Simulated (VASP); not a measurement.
Y (an interface model):

```
Y
1.0
     3.64472    0.00000    0.00000
    -1.82236    3.15642    0.00000
     0.00000    0.00000   22.81860
Y
8
Direct
  0.00000 0.00000 0.00046
  0.33333 0.66667 0.12500
  0.00000 0.00000 0.24954
  0.33333 0.66667 0.37500
  0.66667 0.33333 0.50046
  0.33333 0.66667 0.62500
  0.66667 0.33333 0.74954
  0.33333 0.66667 0.87500
```

The cell was built by a generator and needn't be a form met in nature.

Base run:

```yaml
Program: VASP 6.6.1
Functional: PBE
Potentials_or_basis: VASP PAW PBE potentials, release 64 (Y_sv)
Cutoff: 520 eV
k_mesh: 15 × 15 × 4
Occupations: gaussian, width 0.6 eV
Spin: no spin polarisation
```

Its results: band gap on the k mesh none (metal or under the smearing width); pressure 0.4 GPa.

After a change of settings the same cell gave: band gap on the k mesh none (metal or under the smearing width); pressure -2.0 GPa. Which change was it?
A. k mesh from 15 × 15 × 4 to 21 × 21 × 5; occupations from gaussian, width 0.6 eV to methfessel-paxton, width 0.1 eV
B. occupations from gaussian, width 0.6 eV to methfessel-paxton, width 0.1 eV; dispersion from none to D3(BJ)
C. occupations from gaussian, width 0.6 eV to methfessel-paxton, width 0.1 eV
D. k mesh from 15 × 15 × 4 to 5 × 5 × 1; occupations from gaussian, width 0.6 eV to methfessel-paxton, width 0.1 eV

B.

Not every run made on this cell is shown here.

Wall time of the runs with 8 atoms in the input: PBE+D3(BJ) single point, 15 min; PBE single point (4 runs), 88 s to 28 min each. They ran on 2 MPI ranks of AMD EPYC 7R13 (Zen 3). Launch command: `mpirun -np 2 vasp_std > vasp.out`. The times give a sense of scale, and aren't a controlled comparison. The hosts were shared, so the times are rough.
